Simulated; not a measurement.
**EuGa2: a relaxation**

Aim: for EuGa2, relax the bulk.

Computed with an electronic-structure code (DFT PBE, scalar-relativistic, plane waves, PAW, unless a step's input says otherwise).

## Step 1: The starting structure

It takes space group P6/mmm (No. 191, hexagonal). Conventional cell: a = 4.287 Å, b = 4.287 Å, c = 4.642 Å, α = 90.00°, β = 90.00°, γ = 120.00°. Eu (site symmetry 6/mmm) is surrounded by 12 Ga at 3.39 Å. Ga (site symmetry -6m2) is surrounded by 3 Ga at 2.48 Å.

Structure file:

```
Eu Ga
1.0
     4.28741    0.00000    0.00000
    -2.14371    3.71301    0.00000
     0.00000    0.00000    4.64225
Eu Ga
1 2
Cartesian
  0.0000 0.0000 0.0000
  0.0000 2.4753 2.3211
  2.1437 1.2377 2.3211
```

## Step 2: Probe: one point at the start

input.yaml reads:

```yaml
crystal:
  lattice:
    - [4.2874114065, 0.0, 0.0]
    - [-2.1437057032, 3.7130071945, 0.0]
    - [0.0, 0.0, 4.6422464204]
  atoms:
    - { symbol: Eu, position: [0.0, 0.0, 0.0], spin: 7.0 }
    - { symbol: Ga, position: [0.3333333333, 0.6666666667, 0.5] }
    - { symbol: Ga, position: [0.6666666667, 0.3333333333, 0.5] }
basis:
  ecutwfc: 420
kpoints:
  mp_grid: { grid: [6, 6, 4] }
hamiltonian:
  xc: pbe
scf:
  occupations: { method: gaussian, width: 0.1 }
  lower_state_search: "off"
output:
  forces: true
  stress: true
  eigenvalues: true
  populations: true
magnetization:
  spin_polarized: true
```

Started as:

```
$ dft run input.yaml --threads 4 --pin off --max-ram 10240MiB --backend cpu --events-out ev --progress --plain --runs-dir out
```

The program printed (excerpt; [...] marks lines left out):

```text
[...]
SCF converged after 18 iterations
Magnetization: 6.8876 μB (24.9438 up, 18.0562 down)
Absolute magnetization: 7.0485 μB (∫|ρ↑−ρ↓|, with the PAW one-centre terms)
Spin contamination: 0.0889 ħ² per cell (⟨S²⟩ above its minimum at these occupations)
Per-site moments (μB) at R_I (Å): [(6.766342021518288, 1.3997621988040716), (-0.02206012470589594, 1.0210769784880733), (-0.022060124705895846, 1.0210769784880733)]
Free energy (F): -16334.138796 eV
[...]
E sigma→0 (E₀):  -16334.133117 eV
Entropy (-TS):   -0.011357 eV (-3.786 meV/atom)
Fermi energy:    9.780638 eV
[...]
--- Forces (eV/Å), atoms counted from 1 ---
  atom   1  Eu    -0.00000000     0.00000000     0.00000000
  atom   2  Ga     0.00000000    -0.00000000     0.00000000
  atom   3  Ga    -0.00000000     0.00000000     0.00000000
[...]
--- Stress (GPa, compression-positive) ---
        0.057460      -0.000000       0.000000
       -0.000000       0.057460       0.000000
        0.000000       0.000000      -2.073017
  P = ⅓ Tr σ = -0.6527 GPa (-6.527 kbar)
--- Band table (eV; the first three rows and the last of 42) ---
[...]
--- Löwdin populations: 3 sites ---
  site symbol       q [e]    m [muB]
     0     Eu     16.4926     6.9737
     1     Ga     13.2377    -0.0464
     2     Ga     13.2377    -0.0464
  spilling = 0.000745 (of n_electrons = 43.000000)
```

It took 3.5 s on 4 threads of Arm Neoverse V1, shared host; peak memory 0.42 GiB.

Per atom:

```
atom  moment in the atom's sphere (μB)  Löwdin electrons
 Eu1                              6.77             16.49
 Ga2                             -0.02             13.24
 Ga3                             -0.02             13.24
```

Read-out: pressure -0.7 GPa, largest force 0.00 eV/Å, gap on this mesh none (metal). By this gap the next run takes a mesh of 12×12×10.

## Step 3: Relaxing cell and atoms

input.yaml reads:

```yaml
crystal:
  lattice:
    - [4.2874114065, 0.0, 0.0]
    - [-2.1437057032, 3.7130071945, 0.0]
    - [0.0, 0.0, 4.6422464204]
  atoms:
    - { symbol: Eu, position: [0.0, 0.0, 0.0], spin: 7.44 }
    - { symbol: Ga, position: [0.3333333333, 0.6666666667, 0.5] }
    - { symbol: Ga, position: [0.6666666667, 0.3333333333, 0.5] }
basis:
  ecutwfc: 420
kpoints:
  mp_grid: { grid: [12, 12, 10] }
hamiltonian:
  xc: pbe
scf:
  occupations: { method: gaussian, width: 0.1 }
output:
  forces: true
  stress: true
  eigenvalues: true
  populations: true
magnetization:
  spin_polarized: true
relax:
  adjacent_minimum: "off"
  f_tol: 0.005
  max_steps: 80
  cell: { stress_tol: 0.05 }
```

Started as:

```
$ dft run input.yaml --threads 4 --pin off --max-ram 10240MiB --backend cpu --events-out ev --progress --plain --runs-dir out
```

The program printed:

```text
Warning: where an SCF of this run starts from atoms to list the orders of its open shells, Eu (site 0, from 0) starts with 6.32 μB on its 4f shell and 0.68 μB on its 5d shell, in the place of the 7.44 μB that the deck gives it: its open shells can hold no more by Hund's first rule. To start from spheres of the given moment, type scf.initial_density.shell_occupations: []
Warning: RAYON_NUM_THREADS=4 ignored (pool sized by the plan → 4); use --threads N
Eu: projections on atomic orbitals take those of the free atom [Kr 4d10] 4f7 5s2 5p6 5d0 6s2, of charge +0.00 (hamiltonian.pseudopotentials.projection_atoms); the dataset's partial waves leave at most 1.0e-3 of an orbital's norm unspanned inside its sphere
Engine: dft, aarch64-unknown-linux-gnu
Pseudopotentials: kind: paw
Pseudopotential: Eu, paw, valence charge 17, recommended cutoff 420 eV (normal), Eu.paw
Pseudopotential: Ga, paw, valence charge 13, recommended cutoff 420 eV (normal), Ga.paw
Functional definition: PBE
  parameter kappa = 0.804
  parameter beta = 0.06672455060314922
  exchange = pbe_x(kappa = kappa, mu = beta*pi^2/3)
  correlation = pbe_c(beta = beta)
Crystal: 3 atoms, lattice volume = 73.901 Å³
Basis set: ecut = 420 eV, 1461 PW (Γ), exchange–correlation on 60×60×64 points (8 copies of the dense FFT grid, shifted against one another)
Bands: 31, of which v1, the nominal top of the filled ones, is band 22 counted from 1 (21 counted from 0)
Symmetry: 24 space group operations
Space group: P6/mmm (ITA 191), of the structure as read, at distance tolerance 4.2e-5 Å
Magnetic group: BNS 191.233 (UNI 1463), of the structure as read, at distance tolerance 4.2e-5 Å
k-points: 114 of 1440
Non-local potential: Eu, projectors of the file, l = 0: 3, l = 1: 2, l = 2: 2, l = 3: 3
Non-local potential: Ga, projectors of the file, l = 0: 2, l = 1: 2, l = 2: 3, l = 3: 1
PAW form: soft (Blöchl's): semilocal exchange-correlation on the pseudo side does not see the compensation charge
PAW one-centre angular grid: Eu, 590 points (default); XC on 64 Gauss nodes
PAW one-centre angular grid: Ga, 590 points (default); XC on 64 Gauss nodes
Initial density: superposition of atomic densities (chi_scale 0.1, normalization cell)
Starting moments: Σ|m| = 7.44 μB on 1 of 3 sites
Initial wavefunctions: pseudopotential atomic-orbital guess
Functional: x = pbe(κ = 0.804, μ = 0.2195149727645171), c = pbe(β = 0.06672455060314922)
iter 1 solved again at ethr=1.25e-3 eV; its pass at ethr=3.10e-3 eV (dr2=5.35e-1 eV) is discarded
SCF iter   1: F=—  HF=-16333.588330 eV  |F-HF|=—  |Δ(HF+E_count)|=         —  Δρ=2.98e-2 (↑2.98e-2 ↓1.95e-2)  dr2=5.36e-1  dr2_m=2.92e-1  M=6.783 μB ∫|m|=6.867 μB  β_m=0.30  ethr=1.25e-3  ⟨swp⟩=1.0  Hψ=37516  notcnv=0
Mixer restart at iter 1: flushing history
preconditioner: auto → Kerker (q_TF=auto, 2.493 Å⁻¹)  [metal: Δε(μ)=0.001 eV  Ē_g=14.057 eV  σ=0.100 eV  W_gap=0.01  n_scr=20 (ndim 8)  ℏωp=27.7 eV  f_vac=0.000  D(μ)=7.77/eV (n_scr^D=96)]
spin=Collinear: Kerker preconditioning applied to the charge; magnetization (m = ρ↑ − ρ↓) channel mixes plain (no charge-response kernel on spin).
SCF iter   2: F=—  HF=-16333.721651 eV  |F-HF|=—  |Δ(HF+E_count)|=   1.33e-1  Δρ=2.03e-2 (↑2.03e-2 ↓1.42e-2)  dr2=3.10e-1  dr2_m=1.35e-1  M=6.780 μB ∫|m|=6.871 μB  β_m=0.54  ethr=1.25e-3  ⟨swp⟩=2.5  Hψ=10916  notcnv=0
SCF iter   3: F=—  HF=-16333.972819 eV  |F-HF|=—  |Δ(HF+E_count)|=   2.51e-1  Δρ=1.13e-2 (↑1.13e-2 ↓4.49e-3)  dr2=8.91e-2  dr2_m=2.68e-2  M=6.826 μB ∫|m|=6.939 μB  β_m=0.62  ethr=7.21e-4  ⟨swp⟩=2.6  Hψ=13696  notcnv=0  defer=132
SCF iter   4: F=—  HF=-16334.119011 eV  |F-HF|=—  |Δ(HF+E_count)|=   1.46e-1  Δρ=5.09e-3 (↑5.09e-3 ↓2.05e-3)  dr2=3.64e-2  dr2_m=3.04e-3  M=6.882 μB ∫|m|=7.009 μB  β_m=0.81  ethr=2.07e-4  ⟨swp⟩=2.6  Hψ=14712  notcnv=0  defer=140
SCF iter   5: F=—  HF=-16334.172396 eV  |F-HF|=—  |Δ(HF+E_count)|=   5.34e-2  Δρ=2.68e-3 (↑2.68e-3 ↓9.25e-4)  dr2=1.13e-2  dr2_m=1.18e-3  M=6.956 μB ∫|m|=7.079 μB  β_m=0.87  ethr=8.47e-5  ⟨swp⟩=2.6  Hψ=15676  notcnv=0  defer=153
SCF iter   6: F=—  HF=-16334.174091 eV  |F-HF|=—  |Δ(HF+E_count)|=   1.70e-3  Δρ=1.34e-3 (↑1.34e-3 ↓1.10e-3)  dr2=2.72e-3  dr2_m=9.14e-5  M=6.964 μB ∫|m|=7.085 μB  β_m=0.74  ethr=2.64e-5  ⟨swp⟩=2.2  Hψ=13909  notcnv=0  defer=152
SCF iter   7: F=—  HF=-16334.172699 eV  |F-HF|=—  |Δ(HF+E_count)|=   1.39e-3  Δρ=3.11e-4 (↑2.86e-4 ↓3.11e-4)  dr2=3.75e-4  dr2_m=5.43e-6  M=6.957 μB ∫|m|=7.078 μB  β_m=0.87  ethr=6.34e-6  ⟨swp⟩=2.0  Hψ=13453  notcnv=0  defer=166
SCF iter   8: F=—  HF=-16334.172703 eV  |F-HF|=—  |Δ(HF+E_count)|=   3.84e-6  Δρ=9.67e-5 (↑9.16e-5 ↓9.67e-5)  dr2=5.56e-5  dr2_m=2.49e-7  M=6.957 μB ∫|m|=7.078 μB  β_m=0.93  ethr=8.73e-7  ⟨swp⟩=2.1  Hψ=11027  notcnv=0  defer=166
SCF iter   9: F=—  HF=-16334.173263 eV  |F-HF|=—  |Δ(HF+E_count)|=   5.60e-4  Δρ=1.08e-4 (↑1.08e-4 ↓2.71e-5)  dr2=1.24e-5  dr2_m=1.92e-6  M=6.958 μB ∫|m|=7.079 μB  β_m=0.97  ethr=1.29e-7  ⟨swp⟩=2.0  Hψ=11740  notcnv=0  defer=166
SCF iter  10: F=—  HF=-16334.173275 eV  |F-HF|=—  |Δ(HF+E_count)|=   1.20e-5  Δρ=1.16e-5 (↑1.10e-5 ↓1.16e-5)  dr2=5.51e-7  dr2_m=9.01e-9  M=6.957 μB ∫|m|=7.078 μB  β_m=0.98  ethr=2.89e-8  ⟨swp⟩=2.0  Hψ=12017  notcnv=0  defer=166
SCF iter  11: F=—  HF=-16334.173275 eV  |F-HF|=—  |Δ(HF+E_count)|=   1.42e-8  Δρ=1.09e-5 (↑1.09e-5 ↓4.21e-6)  dr2=1.75e-7  dr2_m=1.78e-8  M=6.958 μB ∫|m|=7.079 μB  β_m=0.97  ethr=1.28e-9  ⟨swp⟩=2.0  Hψ=11905  notcnv=0  defer=166
SCF iter  12: F=—  HF=-16334.173275 eV  |F-HF|=—  |Δ(HF+E_count)|=   1.59e-8  Δρ=2.31e-6 (↑2.31e-6 ↓1.46e-6)  dr2=1.57e-8  dr2_m=7.08e-10  M=6.958 μB ∫|m|=7.079 μB  β_m=0.98  ethr=4.07e-10  ⟨swp⟩=2.0  Hψ=11982  notcnv=0  defer=166
SCF iter  13: F=—  HF=-16334.173275 eV  |F-HF|=—  |Δ(HF+E_count)|=   1.99e-9  Δρ=1.91e-6 (↑1.91e-6 ↓5.89e-7)  dr2=4.45e-9  dr2_m=5.29e-10  M=6.958 μB ∫|m|=7.079 μB  β_m=0.95  ethr=3.64e-11  ⟨swp⟩=2.0  Hψ=12002  notcnv=0  defer=166
iter 14 did not close the SCF: its close was put off until two iterations running show no level that it waits for move by more than its bar (scf_convergence_deferred on its scf_iter line)
SCF iter  14: F=-16334.173275 eV  HF=-16334.173275 eV  |F-HF|=9.80e-9  |Δ(HF+E_count)|=   1.53e-9  Δρ=3.52e-6 (↑3.52e-6 ↓2.90e-7)  dr2=9.39e-9  dr2_m=2.10e-9  M=6.958 μB ∫|m|=7.079 μB  β_m=0.97  ethr=1.03e-11  ⟨swp⟩=4.6  Hψ=24433  notcnv=0
iter 15 did not close the SCF: its close was put off until two iterations running show no level that it waits for move by more than its bar (scf_convergence_deferred on its scf_iter line)
SCF iter  15: F=-16334.173275 eV  HF=-16334.173275 eV  |F-HF|=2.36e-10  |Δ(HF+E_count)|=  5.18e-10  Δρ=5.28e-7 (↑5.28e-7 ↓7.00e-8)  dr2=2.12e-10  dr2_m=4.63e-11  M=6.958 μB ∫|m|=7.079 μB  β_m=0.81  ethr=1.03e-11  ⟨swp⟩=1.6  Hψ=16450  notcnv=0
SCF iter  16: F=-16334.173275 eV  HF=-16334.173275 eV  |F-HF|=9.28e-11  |Δ(HF+E_count)|=  1.27e-11  Δρ=3.62e-7 (↑3.62e-7 ↓3.01e-8)  dr2=9.60e-11  dr2_m=2.27e-11  M=6.958 μB ∫|m|=7.079 μB  ethr=1.00e-12  ⟨swp⟩=1.0  Hψ=15051  notcnv=0
SCF 1 converged in 16 iterations: F = -16334.173275 eV  dr2 = 9.60e-11
relax step   1: F+E_penalty+E_count = -16334.17327520 eV  Δ(F+E_penalty+E_count) = +0.000e0 eV  max|allowed force component| = 1.850e-16 eV/Å  Δτ_max = 0.0000 Å  P = -0.567 GPa  Ω = 73.901 Å³  (16 SCF iters, dr2 threshold 1.00e-7 eV, accepted)
[... 19 lines left out ...]
relax step   2: F+E_penalty+E_count = -16334.19211155 eV  Δ(F+E_penalty+E_count) = -1.884e-2 eV  max|allowed force component| = 1.604e-16 eV/Å  Δτ_max = 0.0000 Å  P = -0.079 GPa  Ω = 72.374 Å³  energy of the carried Pulay correction = +5.809e-4 eV  (10 SCF iters, dr2 threshold 3.00e-7 eV, accepted)
[... 16 lines left out ...]
relax step   3: F+E_penalty+E_count = -16334.19451736 eV  Δ(F+E_penalty+E_count) = -2.406e-3 eV  max|allowed force component| = 1.480e-16 eV/Å  Δτ_max = 0.0000 Å  P = +0.029 GPa  Ω = 71.881 Å³  energy of the carried Pulay correction = +7.722e-4 eV  (10 SCF iters, dr2 threshold 3.00e-7 eV, accepted)
[... 14 lines left out ...]
relax step   4: F+E_penalty+E_count = -16334.19460607 eV  Δ(F+E_penalty+E_count) = -8.871e-5 eV  max|allowed force component| = 1.234e-16 eV/Å  Δτ_max = 0.0000 Å  P = -0.031 GPa  Ω = 71.895 Å³  energy of the carried Pulay correction = +7.680e-4 eV  (9 SCF iters, dr2 threshold 1.70e-8 eV, accepted)
[... 16 lines left out ...]
relax step   5: F+E_penalty+E_count = -16334.19382361 eV  Δ(F+E_penalty+E_count) = +7.825e-4 eV  max|allowed force component| = 1.234e-16 eV/Å  Δτ_max = 0.0000 Å  P = -0.034 GPa  Ω = 71.895 Å³  stress off target by 4.63e-2 GPa  SCF on the basis re-selected at this cell (its energy is not comparable with the rows above)  (10 SCF iters)
basis re-selected at this cell: Δ(F+E_penalty+E_count) = +7.825e-4 eV, ΔP = -0.003 GPa vs the last step (what re-selecting the basis moved, of the pressure what is left beyond the Pulay correction that the steps carried, after the strain that the cell walked since its last selection, with what the two solves' SCF thresholds leave and, on support functions, any second-order correction that the steps lacked; it is no measure of the basis error at this ecutwfc). The dense FFT grid was sized anew with the basis: this SCF ran on 30×30×30 points, the steps before it on 30×30×32, so part of this shift can come from that change (see relax.cell in the input reference). This SCF's stress stands 4.63e-2 GPa from its target on what of the cell is left free (relax.cell.stress_tol is 5.00e-2 GPa) and its largest allowed force component is 1.23e-16 eV/Å (relax.f_tol is 5.00e-3 eV/Å): within both
SCF converged after 10 iterations
Magnetization: 6.9579 μB (24.9789 up, 18.0211 down)
Absolute magnetization: 7.0618 μB (∫|ρ↑−ρ↓|, with the PAW one-centre terms)
Spin contamination: 0.0600 ħ² per cell (⟨S²⟩ above its minimum at these occupations)
Per-site moments (μB) at R_I (Å): [(6.753022756422477, 1.3783495065974432), (-0.01323932559111212, 1.0291793916932144), (-0.013239325591112143, 1.0291793916932144)]
Free energy (F): -16334.193824 eV
Harris-Foulkes:  -16334.193824 eV  (|F-HF|=1.82e-12)
Internal energy: -16334.177126 eV  (E = F + TS)
E sigma→0 (E₀):  -16334.185475 eV
Entropy (-TS):   -0.016698 eV (-5.566 meV/atom)
Fermi energy:    10.066217 eV
--- Per-component energies (eV) ---
  E_band       = -75.802280
  E_kinetic    = 586.136816
  E_local      = -5733.050356  (includes V_loc(G=0)·N_el)
  E_nonlocal   = 1310.130444
  E_hartree    = 2556.685494
  E_xc         = -318.350678
  E_vxc        = -322.522678  (∫ρ·V_xc dr)
  E_paw        = -10356.276076  (= ΣΔE_a)
  E_vpaw       = -1029.867256  (= ΣTr[D̂ρ^β])
  E_aug_tail   = -0.000213  (compensation charges beyond the density's cutoff)
  E_ewald      = -4379.452556
  E_smearing   = -0.016698  (= −TS)
  E_closure    = 0.000000  (closes the sum)
  Σ components = -16334.193824   (vs F -16334.193824, Δ=0.00e0)
--- Forces (eV/Å), atoms counted from 1 ---
  atom   1  Eu     0.00000000     0.00000000     0.00000000
  atom   2  Ga     0.00000000     0.00000000     0.00000000
  atom   3  Ga    -0.00000000    -0.00000000     0.00000000
  max |Σ_I F_I| component: 1.85e-17 eV/Å
--- Stress (GPa, compression-positive) ---
       -0.027783       0.000000       0.000000
        0.000000      -0.027783       0.000000
        0.000000       0.000000      -0.046250
  P = ⅓ Tr σ = -0.0339 GPa (-0.339 kbar)
--- Band table (eV; the first three rows and the last of 228) ---
  k-point 0 ↑: bands = ["-31.1003", "-9.8300", "-9.7594", "-9.7594", "-4.4662", "-4.3775", "-4.3775", "-4.3613", "-4.3613", "-4.2102", "-4.2102", "-4.1403", "-4.1403", "-4.1066", "0.9890", "9.3848", "9.5818", "9.7454", "9.7454", "9.7595", "9.7595", "9.7990", "9.7990", "9.8509", "10.1442", "10.4210", "11.3033", "13.6883", "13.6883", "14.3299", "14.3299"]
[... 3 lines left out ...]
--- Relaxed structure (4 steps of the walk, 4 accepted, 1 SCFs on fresh bases) ---
  F+E_penalty+E_count = -16334.19382361 eV   max|allowed force component| = 1.234e-16 eV/Å   (the final SCF, on the basis selected at the relaxed cell)
  cell:  # Å, volume = 71.8946 Å³
    - [4.321432718825401, -2.9096610790368668e-11, 0.0]
    - [-2.1607163593875023, 3.742470515262601, 0.0]
    - [0.0, 0.0, 4.4453947277085]
  atoms:
    - { symbol: Eu, position: [-3.291056165967174e-35, -2.558641598900745e-46, 0.0] }
    - { symbol: Ga, position: [0.3333333333333333, 0.6666666666666667, 0.5000000000000001] }
    - { symbol: Ga, position: [0.6666666666666667, 0.3333333333333333, 0.5000000000000001] }
--- Löwdin populations: 3 sites ---
  site symbol       q [e]    m [muB]
     0     Eu     16.5509     6.9883
     1     Ga     13.2084    -0.0189
     2     Ga     13.2084    -0.0189
  spilling = 0.000754 (of n_electrons = 43.000000)
```

Wall time 58 s (4 threads of Arm Neoverse V1, shared host); peak memory 0.69 GiB.

Relaxation path:

| step | E - E(step 1) (eV/cell) | largest force component (eV/Å) | pressure (GPa) | volume (Å³) |
| --- | --- | --- | --- | --- |
| 1 | 0.0000 | 0.0000 | -0.57 | 73.90 |
| 2 | -0.0188 | 0.0000 | -0.08 | 72.37 |
| 3 | -0.0212 | 0.0000 | 0.03 | 71.88 |
| 4 | -0.0213 | 0.0000 | -0.03 | 71.89 |
| 5 | -0.0205 | 0.0000 | -0.03 | 71.89 |

Step 1 is the start. Step 5 repeats the geometry before it on a plane-wave basis chosen anew for that cell, so its energy need not be comparable with the rows above.

|  | before | after | change |
| --- | --- | --- | --- |
| a (Å) | 4.287 | 4.321 | +0.8 % |
| b (Å) | 4.287 | 4.321 | +0.8 % |
| c (Å) | 4.642 | 4.445 | -4.2 % |
| volume (Å³/atom) | 24.63 | 23.96 | -2.7 % |
| shortest distance (Å) | 2.475 | 2.495 | +0.8 % |
| space group (0.01 Å) | P6/mmm | P6/mmm | same |

Forces and stress were held to the start's 24 operations: a distortion of lower symmetry was not tested.

Site by site:

```
atom  moment in the atom's sphere (μB)  Löwdin electrons
 Eu1                              6.75             16.55
 Ga2                             -0.01             13.21
 Ga3                             -0.01             13.21
```

## Step 4: Again, with occupations.method methfessel_paxton, occupations.width 0.05, mixing.algorithm anderson, mixing.beta 0.7, mixing.ndim 16

input.yaml reads:

```yaml
crystal:
  lattice:
    - [4.3214327188, 0.0, 0.0]
    - [-2.1607163594, 3.7424705153, 0.0]
    - [0.0, 0.0, 4.4453947277]
  atoms:
    - { symbol: Eu, position: [0.0, 0.0, 0.0], spin: 7.44 }
    - { symbol: Ga, position: [0.3333333333, 0.6666666667, 0.5] }
    - { symbol: Ga, position: [0.6666666667, 0.3333333333, 0.5] }
basis:
  ecutwfc: 420
kpoints:
  mp_grid: { grid: [12, 12, 10] }
hamiltonian:
  xc: pbe
scf:
  occupations: { method: methfessel_paxton, width: 0.05 }
  mixing: { algorithm: anderson, beta: 0.7, ndim: 16 }
output:
  forces: true
  eigenvalues: true
  stress: true
magnetization:
  spin_polarized: true
```

Started as:

```
$ dft run input.yaml --threads 4 --pin off --max-ram 10240MiB --backend cpu --events-out ev --progress --plain --runs-dir out
```

The program printed (excerpt; [...] marks lines left out):

```text
Warning: where an SCF of this run starts from atoms to list the orders of its open shells, Eu (site 0, from 0) starts with 6.32 μB on its 4f shell and 0.68 μB on its 5d shell, in the place of the 7.44 μB that the deck gives it: its open shells can hold no more by Hund's first rule. To [...]
Warning: RAYON_NUM_THREADS=4 ignored (pool sized by the plan → 4); use --threads N
[...]
Pseudopotentials: kind: paw
Pseudopotential: Eu, paw, valence charge 17, recommended cutoff 420 eV (normal), Eu.paw
Pseudopotential: Ga, paw, valence charge 13, recommended cutoff 420 eV (normal), Ga.paw
Functional definition: PBE
[...]
Crystal: 3 atoms, lattice volume = 71.895 Å³
Basis set: ecut = 420 eV, 1437 PW (Γ), exchange–correlation on 60×60×60 points (8 copies of the dense FFT grid, shifted against one another)
Bands: 31, of which v1, the nominal top of the filled ones, is band 22 counted from 1 (21 counted from 0)
Symmetry: 24 space group operations
Space group: P6/mmm (ITA 191), of the structure as read, at distance tolerance 4.2e-5 Å
[...]
SCF converged after 18 iterations
Magnetization: 6.9429 μB (24.9715 up, 18.0285 down)
Absolute magnetization: 7.0570 μB (∫|ρ↑−ρ↓|, with the PAW one-centre terms)
Spin contamination: 0.0633 ħ² per cell (⟨S²⟩ above its minimum at these occupations)
Per-site moments (μB) at R_I (Å): [(6.752612273573765, 1.378349506599352), (-0.015263069788814775, 1.0291793916973324), (-0.015263069788814575, 1.0291793916973324)]
Free energy (F): -16334.186111 eV
[...]
E sigma→0 (E₀):  -16334.186254 eV
Entropy (-TS):   0.000573 eV (0.191 meV/atom)
Fermi energy:    10.058860 eV
[...]
--- Forces (eV/Å), atoms counted from 1 ---
  atom   1  Eu     0.00000000    -0.00000000     0.00000000
  atom   2  Ga     0.00000000    -0.00000000     0.00000000
  atom   3  Ga     0.00000000     0.00000000     0.00000000
[...]
--- Stress (GPa, compression-positive) ---
       -0.089428       0.000000       0.000000
        0.000000      -0.089428       0.000000
        0.000000       0.000000       0.062293
  P = ⅓ Tr σ = -0.0389 GPa (-0.389 kbar)
--- Band table (eV; the first three rows and the last of 228) ---
[...]
```

It took 21 s on 4 threads of Arm Neoverse V1, shared host; peak memory 0.68 GiB.

```
    run     ending        energy change  pressure (GPa)  gap (eV)  abs. moment (μB)  force (eV/Å)  cycles  time
 step 3  converged                    0             0.0      0.00              7.06          0.00       -  58 s
variant  converged  -0.3 meV/atom (σ→0)             0.0      0.00              7.06          0.00      18  21 s
```

Changing the smearing and mixing hardly moves the energy: -0.3 meV/atom.

## Step 5: Summary of results

```
                  quantity                                                                       value
        bulk: relaxed cell  a = 4.321 Å, b = 4.321 Å, c = 4.445 Å, α = 90.00°, β = 90.00°, γ = 120.00°
bulk: space group (0.01 Å)                                                            P6/mmm (No. 191)
              bulk: volume                                                               23.96 Å³/atom
        bulk: total moment                                                                6.96 μB/cell
```

**Reading.** The bulk's relaxed volume is 2.7 % smaller than at the start. The shape changed too: the edges of the input's cell moved by +0.8, +0.8, -4.2 %. The magnetic state reached may not be the lowest one. Spin-orbit coupling is left out for Eu.

The f states of Eu carry no Hubbard term here.
